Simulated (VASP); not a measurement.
Crystal: BaCu.

```
Ba Cu
1.0
     0.00000    2.98757    2.98757
     2.98757    0.00000    2.98757
     2.98757    2.98757    0.00000
Ba Cu
1 1
Cartesian
  0.0000 0.0000 0.0000
  2.9876 2.9876 2.9876
```

The cell was built by a generator and needn't be a form met in nature.

- Program: VASP 6.6.1
- Task: relaxation of cell and atoms
- Functional: r2SCAN
- Potentials or basis: VASP PAW PBE potentials, release 64 (Ba_sv, Cu)
- Cutoff: 600 eV
- k mesh: 8 × 8 × 8
- Occupations: fermi-dirac, width 0.05 eV
- Spin: no spin polarisation

At the start: pressure 11.7 GPa; volume 26.67 Å³/atom.

How do energy, volume and symmetry change on relaxing?

Over 4 steps the energy falls by 275.3 meV/atom and the volume is 36.21 Å³/atom (+35.8 %); space group Fm-3m (No. 225, to 0.05 Å).

The path:
```tsv
step	energy change (eV)	largest force (eV/Å)	pressure (GPa)	volume (Å³)
1	0.0000	0.0000	11.73	53.33
2	-0.5442	0.0000	0.85	69.86
3	-0.5500	0.0000	-0.23	73.15
4	-0.5505	0.0000	-0.01	72.41
```

Final structure:
```xyz
2
Lattice="0.0000 3.3082 3.3082 3.3082 0.0000 3.3082 3.3082 3.3082 0.0000" Properties=species:S:1:pos:R:3 pbc="T T T"
Ba    0.0000    0.0000    0.0000
Cu    3.3082    3.3082    3.3082
```

Caveat: the volume moved by over 15 % at a fixed basis, so the end points are rough; the PAW data sets were made with another functional, which shifts forces and pressure a little.

Cost: the r2SCAN cell relaxation behind this (2 atoms in its input) took 6.7 min of wall time on one MPI rank of Intel Xeon Platinum 8375C (Ice Lake). Command: `mpirun -np 1 vasp_std > vasp.out`. The host was shared, so the time is rough.
